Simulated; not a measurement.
An input:

```yaml
crystal:
  lattice:
    - [3.6165826556, 0.0, 0.0]
    - [0.0, 3.6165826556, 0.0]
    - [0.0, 0.0, 3.6165826556]
  atoms:
    - { symbol: Ca, position: [0.0, 0.0, 0.0] }
hamiltonian:
  xc: pbe
  pseudopotentials:
    kind: paw
    paw:
      Ca: "pseudopotentials/Ca.paw"
basis:
  ecutwfc: 420
  fft_grid_basis: typed
kpoints:
  mp_grid: { grid: [15, 15, 15], shift: [0, 0, 0] }
magnetization:
  spin_polarized: false
scf:
  occupations: { method: fermi_dirac, width: 0.1 }
output:
  stress: true
```

Output

```
Engine: dft, x86_64-unknown-linux-gnu
Pseudopotentials: kind: paw
Pseudopotential: Ca, paw, valence charge 10, recommended cutoff 420 eV (normal) 
Functional definition: PBE
  parameter kappa = 0.804
  parameter beta = 0.06672455060314922
  exchange = pbe_x(kappa = kappa, mu = beta*pi^2/3)
  correlation = pbe_c(beta = beta)
Crystal: 1 atoms, lattice volume = 47.304 Å³
Basis set: ecut = 420 eV, 925 PW (Γ)
Bands: 9, of which v1, the nominal top of the filled ones, is band 5 counted from 1 (4 counted from 0)
Symmetry: 48 space group operations
Space group: Pm-3m (ITA 221), of the structure as read, at distance tolerance 3.6e-5 Å
k-points: 120 of 3375
Non-local potential: Ca, projectors of the file, l = 0: 3, l = 1: 2, l = 2: 2
PAW form: soft (Blöchl's): semilocal exchange-correlation on the pseudo side does not see the compensation charge
PAW one-centre angular grid: Ca, 110 points (default); XC on 64 Gauss nodes
Initial density: superposition of atomic densities (neutral atoms: chi_scale 0, normalization atom), corrected by the library's trained network
Initial wavefunctions: pseudopotential atomic-orbital guess
Functional: x = pbe(κ = 0.804, μ = 0.2195149727645171), c = pbe(β = 0.06672455060314922)
SCF iter   1: F=—  HF=-1816.475364 eV  |F-HF|=—  |Δ(HF+E_count)|=         —  Δρ=2.26e-3  dr2=4.36e-3  ethr=1.77e-3  ⟨swp⟩=5.6  Hψ=8683  notcnv=0
SCF iter   2: F=—  HF=-1816.475542 eV  |F-HF|=—  |Δ(HF+E_count)|=   1.78e-4  Δρ=1.50e-3  dr2=2.06e-3  ethr=4.36e-5  ⟨swp⟩=1.0  Hψ=2045  notcnv=0
SCF iter   3: F=—  HF=-1816.475566 eV  |F-HF|=—  |Δ(HF+E_count)|=   2.40e-5  Δρ=3.52e-4  dr2=1.48e-4  ethr=2.06e-5  ⟨swp⟩=1.4  Hψ=1136  notcnv=0
SCF iter   4: F=—  HF=-1816.475522 eV  |F-HF|=—  |Δ(HF+E_count)|=   4.45e-5  Δρ=7.98e-5  dr2=1.54e-6  ethr=1.48e-6  ⟨swp⟩=2.9  Hψ=1735  notcnv=0
SCF iter   5: F=—  HF=-1816.475524 eV  |F-HF|=—  |Δ(HF+E_count)|=   2.56e-6  Δρ=1.58e-5  dr2=2.84e-7  ethr=1.54e-8  ⟨swp⟩=2.7  Hψ=1745  notcnv=0
SCF iter   6: F=-1816.475524 eV  HF=-1816.475524 eV  |F-HF|=3.47e-9  |Δ(HF+E_count)|=   9.28e-8  Δρ=2.62e-6  dr2=6.08e-9  ethr=1.00e-9  ⟨swp⟩=3.9  Hψ=2935  notcnv=0
SCF 1 converged in 6 iterations: F = -1816.475524 eV  dr2 = 6.08e-9
SCF converged after 6 iterations
Free energy (F): -1816.475524 eV
Harris-Foulkes:  -1816.475524 eV  (|F-HF|=3.47e-9)
Internal energy: -1816.437243 eV  (E = F + TS)
E sigma→0 (E₀):  -1816.456384 eV
Entropy (-TS):   -0.038281 eV (-38.281 meV/atom)
Fermi energy:    4.121624 eV
--- Per-component energies (eV) ---
  E_band       = -186.187606
  E_kinetic    = 275.053868
  E_local      = -901.589881  (includes V_loc(G=0)·N_el)
  E_nonlocal   = 63.706039
  E_hartree    = 305.000886
  E_xc         = -135.527303
  E_vxc        = -168.896610  (∫ρ·V_xc dr)
  E_paw        = -858.237157  (= ΣΔE_a)
  E_vpaw       = -64.460985  (= ΣTr[D̂ρ^β])
  E_aug_tail   = -0.000006  (compensation charges beyond the density's cutoff)
  E_ewald      = -564.843690
  E_smearing   = -0.038281  (= −TS)
  E_closure    = -0.000000  (closes the sum)
  Σ components = -1816.475524   (vs F -1816.475524, Δ=0.00e0)
--- Stress (GPa, compression-positive) ---
       -0.720117      -0.000000      -0.000000
       -0.000000      -0.720117       0.000000
        0.000000       0.000000      -0.720117
  P = ⅓ Tr σ = -0.7201 GPa (-7.201 kbar)
```

Run time: the PBE equation of state behind this took 4.3 s (wall time) on one thread (processor not recorded). The program was a development build.
